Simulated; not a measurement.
Method: DFT PBE, scalar-relativistic, plane waves, PAW. All cells share a 420 eV cutoff and Γ-centred k meshes spaced at most about 0.3 Å⁻¹ (about 0.25 or finer for metals, 2π included). No spin polarisation in the final relaxations.

These are static total energies at zero pressure. All come from trial cells, and lower structures may exist.

Task: Order these relaxed structures of LaPt2 by energy, lowest first, with the energy over the lowest of them.
A.

```cif
data_structure
_symmetry_space_group_name_H-M 'P4/mmm'
_symmetry_Int_Tables_number 123
_cell_length_a 3.8613
_cell_length_b 3.8613
_cell_length_c 5.2789
_cell_angle_alpha 90.000
_cell_angle_beta 90.000
_cell_angle_gamma 90.000
_cell_volume 78.71
loop_
_atom_site_label
_atom_site_type_symbol
_atom_site_symmetry_multiplicity
_atom_site_Wyckoff_symbol
_atom_site_fract_x
_atom_site_fract_y
_atom_site_fract_z
_atom_site_occupancy
La1 La 1 a 0.00000 0.00000 0.00000 1
Pt1 Pt 2 h 0.50000 0.50000 0.25736 1
```

B.

```cif
data_structure
_symmetry_space_group_name_H-M 'P6/mmm'
_symmetry_Int_Tables_number 191
_cell_length_a 4.5072
_cell_length_b 4.5072
_cell_length_c 3.9729
_cell_angle_alpha 90.000
_cell_angle_beta 90.000
_cell_angle_gamma 120.000
_cell_volume 69.90
loop_
_atom_site_label
_atom_site_type_symbol
_atom_site_symmetry_multiplicity
_atom_site_Wyckoff_symbol
_atom_site_fract_x
_atom_site_fract_y
_atom_site_fract_z
_atom_site_occupancy
La1 La 1 a 0.00000 0.00000 0.00000 1
Pt1 Pt 2 d 0.33333 0.66667 0.50000 1
```

Result: B (0 meV/atom), A (274 meV/atom). Forms: B AlB2 type, P6/mmm; A P4/mmm. Counting all near atoms (those within 1.25 times the shortest distance at each site; a plus sign parts nearer from farther groups): B has La 12+2, Pt 3; A has La 8, Pt 2+4.

These runs have no spin–orbit coupling, which can matter for Pt. A magnetic state wasn't ruled out in cells without spin, among them P6/mmm. Cells relaxed within their symmetry can be saddle points. The part of the Crystallography Open Database at hand lists LaPt2 in space group No. 227, which no cell shown has. Some structure types and database cells were kept out of the candidates from the start, so a known form may be missing.

Of two of the runs behind this (PBE cell relaxation; inputs of 3 atoms), the shorter took 74 s of wall time and the longer 1.9 min, on one thread of Intel Xeon at 2.7 GHz. Launch command: `dft run input.yaml --threads 1 --pin off --max-ram 2560MiB --backend cpu --events-out ev --progress --plain --runs-dir out`. The hosts were shared with other jobs. The program was a development build.
